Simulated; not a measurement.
# Transmission past a defect: W wire along [110], 5 atoms a period, Au in place of one W, part 2 of 4

Wanted: the relaxed defect and the transmission past it, beside the channels of the perfect wire.

DFT PBE, plane waves, PAW; relaxation of a wire's period (the session's first sound run).

So far. Step 2 (The relaxed wire): The cell's length comes to 4.234 Å with spin left out.

## 3. The wire at its relaxed period

This step: DFT PBE, plane waves, PAW; channels and complex bands of a perfect wire.

At the relaxed period the Bloch states of the perfect wire are found at each energy: those that move forward count the open channels, and those that decay describe how a disturbance dies away inside the wire itself. An energy step of 0.035 eV is under the 0.039 eV that the program asks for its thermal average at 300 K.

The input, input.yaml:

```yaml
crystal:
  lattice:
    - [9.97, 0.0, 0.0]
    - [0.0, 9.042, 0.0]
    - [0.0, 0.0, 4.2340338506]
  atoms:
    - { symbol: W, position: [0.450002829, 0.419408874, 0.0] }
    - { symbol: W, position: [0.689473792, 0.482532143, 0.0] }
    - { symbol: W, position: [0.349677814, 0.517040271, 0.5] }
    - { symbol: W, position: [0.578456359, 0.611020908, 0.5] }
    - { symbol: W, position: [0.591366136, 0.345916517, 0.5] }
kpoints:
  mp_grid: { grid: [1, 1, 19] }
scf:
  occupations: { method: fermi_dirac, width: 0.05 }
hamiltonian:
  xc: pbe
output:
  transmission:
    e_range: [-1.26, 1.26]
    de: 0.035
    kmesh: [1, 1]
    reduced_basis: true
    leads: [[0, 0]]
basis:
  ecutwfc: "350 eV"
```

Started as:

```
$ dft run input.yaml --threads 4 --pin off --max-ram 16384MiB --backend cpu --events-out ev --progress --plain --runs-dir out
```

Numbers of over 12 decimals in the logs are rounded to 6 here.

Output:

```text
Warning: basis.ecutwfc = 350 eV is below the records' recommended 420 eV, and the density's cutoff is lower with it unless basis.ecutrho_ratio is high enough to keep the records' density cutoff: compare with a run at a higher cutoff
[...]
Crystal: 5 atoms, lattice volume = 381.693 Å³
Basis set: ecut = 350 eV, 5693 PW (Γ)
Bands: 42, of which v1, the nominal top of the filled ones, is band 35 counted from 1 (34 counted from 0)
Symmetry: 2 space group operations
[...]
k-points: 10 of 19
[...]
SCF iter   1: F=—  HF=-51909.680989 eV  |F-HF|=—  |Δ(HF+E_count)|=         —  Δρ=7.86e-3  dr2=4.72e-1  ethr=1.77e-3  ⟨swp⟩=8.9  Hψ=1980  notcnv=0
[...]
SCF iter  11: F=-51909.633146 eV  HF=-51909.633146 eV  |F-HF|=4.99e-9  |Δ(HF+E_count)|=   4.79e-8  Δρ=1.87e-6  dr2=2.58e-8  ethr=1.43e-10  ⟨swp⟩=5.8  Hψ=1093  notcnv=0
SCF 1 converged in 11 iterations: F = -51909.633146 eV  dr2 = 2.58e-8
[...]
transmission: 5 of 30 steps passed
transmission: 10 of 30 steps passed
[...]
transmission: 30 of 30 steps passed
SCF converged after 11 iterations
Free energy (F): -51909.633146 eV
[...]
Internal energy: -51909.571340 eV  (E = F + TS)
E sigma→0 (E₀):  -51909.602243 eV
Entropy (-TS):   -0.061806 eV (-12.361 meV/atom)
Fermi energy:    1.725208 eV
[...]
--- Band table (eV; the first three rows and the last of 10) ---
  k-point 0: bands = [... 31 lower, 0.2561, 1.0484, 1.3361, 1.4257, 1.7027, 2.2492, 2.5665, 2.6381, ... 3 higher]
  k-point 1: bands = [... 31 lower, 0.3632, 1.0358, 1.3257, 1.4301, 1.7457, 2.2383, 2.5826, 2.6312, ... 3 higher]
  k-point 2: bands = [... 31 lower, 0.5655, 0.9013, 1.3955, 1.4961, 1.7815, 2.2134, 2.5819, 2.6774, ... 3 higher]
  k-point 9: bands = [... 31 lower, 0.3231, 0.5833, 1.3566, 1.4617, 1.8393, 2.3726, 2.4461, 2.7180, ... 3 higher]
--- Transmission ---
  basis      : 665 plane waves across, 5 finite elements along
  points     : 1, standing for a mesh of 1 x 1
  filling    : by the input's occupations and mesh, since the crystals that have channels conduct as metals do. If one of these is a semiconductor, that mesh has misplaced its level
  energies   : 73 from -1.260000 to 1.260000 eV about the Fermi level, 0.035000 eV apart; the leads are filled to 0.000000 eV, and channels, transmission and decay are at 0.000000 eV
  crystal 0  : W5, at the sites [0, 0], period 4.2340 Å: whole cells are its period
    offset         : up to 0.0000 Å between an atom of the period and one for which it stands
    filled         : 1.6 meV over the level at which it is neutral
    channels       : 3.000000e0 a spin
    conductance    : 1.6403e14 S/m² at 300 K; may be off by some 0.4 % by where its bands' edges are placed, 1.0 % from the distance to neutral
```

Wall time 98 s (4 threads of Arm Neoverse V1, shared host); peak memory 1.3 GiB; 5.8 min of CPU time.

This step gave:

```yaml
energy_at_zero_smearing: -51909.6022 eV
channels_at_the_energy_nearest_the_fermi_level_one_spin: 3
conductance_of_the_lead_as_this_run_defines_it: 1.908 G₀
band_gap: 0 eV
```

The open channels of the lead, one spin by energy, zero at the Fermi level:

```tsv
energy (eV)	open channels of the lead, one spin
-1.190	2
-1.085	1
-1.015	1
-0.910	1
-0.805	3
-0.700	1
-0.595	0
-0.490	0
-0.385	1
-0.315	2
-0.210	4
-0.105	4
0.000	3
0.105	1
0.210	2
0.315	2
0.385	2
0.490	2
0.595	1
0.700	2
0.805	1
0.910	2
1.015	2
1.085	2
1.190	2
```

The slowest values at each energy, most degenerate partners merged, listed up to 1.5 1/Å. Table of Im kz of the slowest decaying states by energy, zero at the Fermi level:

```tsv
energy (eV)	decay 1 (Å⁻¹)	decay 2 (Å⁻¹)	decay 3 (Å⁻¹)	decay 4 (Å⁻¹)
-1.190	0.0537	0.0603	0.141	0.176
-1.085	0.0152	0.0813	0.141	0.200
-1.015	0.0349	0.110	0.137	0.213
-0.910	0.0270	0.127	0.130	0.231
-0.805	0.108	0.140	0.244	0.399
-0.700	0.00756	0.0636	0.142	0.250
-0.595	0.0614	0.0765	0.137	0.245
-0.490	0.0593	0.0988	0.113	0.126
-0.385	0.0108	0.0228	0.115	0.116
-0.315	0.0689	0.0711	0.117	0.131
-0.210	0.0754	0.0822	0.300	0.333
-0.105	0.0720	0.0908	0.281	0.350
0.000	0.0450	0.122	0.252	0.267
0.105	0.00989	0.0825	0.146	0.149
0.210	0.126	0.161	0.168	0.284
0.315	0.143	0.175	0.181	0.285
0.385	0.136	0.175	0.187	0.267
0.490	0.0563	0.165	0.192	0.197
0.595	0.0634	0.126	0.147	0.187
0.700	0.117	0.131	0.155	0.169
0.805	0.126	0.131	0.138	0.148
0.910	0.115	0.131	0.166	0.215
1.015	0.101	0.136	0.142	0.156
1.085	0.117	0.156	0.176	0.183
1.190	0.143	0.163	0.185	0.193
```

By hand: the program gives 1.6403 × 10^14 S/m² over the cell's cross-section of 90.15 Å² = 9.015 × 10^-19 m², so one cell conducts 1.479 × 10^-4 S. Divided by G0 = 2e²/h = 7.748 × 10^-5 S this is 1.91 G0, a resistance of 6.76 kΩ.

At the computed energy nearest the Fermi level there are 3 channels a spin, and the thermal average gives 1.91 G₀.

[end of part 2 of 4]

[Logs are printed without paths, hosts, clocks, repeated set-up lines and the standing remarks that a program may print on its own settings, such as how far it seeks lower states.]

[Hosts, paths, dates, database ids (printed as entryN), source tags and the programs' standing remarks are cut or masked in the printed files.]
